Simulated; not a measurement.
The calculation used an electronic-structure code, DFT PBE, scalar-relativistic, plane waves, PAW. All cells share a 420 eV cutoff and Γ-centred k meshes spaced at most about 0.3 Å⁻¹ (2π included). No spin polarisation.

All energies are static (0 K, no zero-point motion).

**Question.** Which of these relaxed structures of SnGeTe₂ is the lowest in energy?
A.

```xyz
8
Lattice="4.5117 0.0000 0.0000 0.0000 4.3785 0.0000 -0.0619 0.0000 12.4488" Properties=species:S:1:pos:R:3 pbc="T T T"
Sn    3.3117    3.2839    7.8003
Sn    1.1381    1.0946    4.6485
Ge    3.0331    3.2839    1.5350
Ge    1.4167    1.0946   10.9137
Te    3.2961    3.2839   10.9795
Te    3.3633    3.2839    4.5661
Te    1.1537    1.0946    1.4693
Te    1.0865    1.0946    7.8826
```

B.

```xyz
4
Lattice="2.1852 1.2616 7.3854 -2.1852 1.2616 7.3854 0.0000 -2.5233 7.3854" Properties=species:S:1:pos:R:3 pbc="T T T"
Sn    0.0000    0.0000   11.0910
Ge    0.0000    0.0000    0.0147
Te    0.0000    0.0000   16.2417
Te    0.0000    0.0000    5.4214
```

**Answer.** B. The other, A, lies 13 meV/atom higher. Forms: B R3m; A P2_1/m. Counting Te atoms around Ge and Sn (those within 1.25 times the shortest such distance or 1.15 times the sum of covalent radii, 1.27 where that leaves under three; a plus sign parts nearer from farther groups): B has Sn 3+3, Ge 3+3; A has Sn 6, Ge 4+2. Both come from invented guesses. Shaken at random and relaxed again, B came back.

These runs have no spin–orbit coupling, which can matter for Te. Cells without such a test can be saddle points. Some types were kept out of the candidates beforehand, so the set may lack a known form.
